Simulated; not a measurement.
## BaSn2 with and without relativity

```
CELL_PARAMETERS angstrom
4.75616 0.00000 0.00000
-2.37808 4.11896 0.00000
0.00000 0.00000 5.57432
ATOMIC_POSITIONS crystal
Ba 0.00000 0.00000 0.50000
Sn 0.66667 0.33333 0.89522
Sn 0.33333 0.66667 0.10478
```

The cell comes from a relaxation on PAW files under the same functional, begun from a database entry that needn't be the ground state.

All-electron LAPW under PBE, with a Γ-centred 9×9×7 k mesh, Fermi–Dirac smearing of 0.05 eV, no spin polarisation. The basis error target is 0.5 meV/atom. The same cell is solved at each level of relativity (Schrödinger's equation, the scalar-relativistic one, Dirac's), and each level may then relax the cell.

The elements are taken as Ba bcc, Sn alpha-Sn, each relaxed on PAW files under the same functional and computed by the same method as the compound; zero-point and thermal terms are left out. Formation energies keep the scalar-relativistic cells of compound and elements, so at the other levels neither side is at rest.

| level | P at the cell (GPa) | gap (eV) | ΔE(formation) at the fixed cells (eV/atom) | relaxed V (Å³/atom) |
| --- | --- | --- | --- | --- |
| scalar-relativistic | 0.01 | 0.00 | -0.600 | 36.40 |
| non-relativistic | ? | 0.00 | -0.610 | 36.82 |
| with spin–orbit coupling | -0.01 | 0.09 | -0.601 | – |

(1) What belongs in the row "non-relativistic", column "P at the cell (GPa)"?

(2) Does scalar relativity shrink or swell this crystal?

(3) How do the Löwdin populations move when relativity is switched off?

Results:

(1) 0.34.

(2) It shrinks it by 1.1 % in volume against the non-relativistic cell.

(3) Sn 5s 1.60 → 1.53, Sn 5p 3.08 → 3.13 electrons an atom. The projections hold only the shells that the free atoms fill, so charge of other character is partly counted to these shells and partly left out.

Timing: 5 timed runs behind this (inputs of 3 atoms) took 75 s to 10 min of wall time each (median 82 s), on one thread of Arm Neoverse V2. Launch command: `dft run input.yaml --threads 1 --pin off --max-ram 3072MiB --backend cpu --events-out ev --progress --plain --runs-dir out`. The hosts were shared with other jobs. The program was a development build.
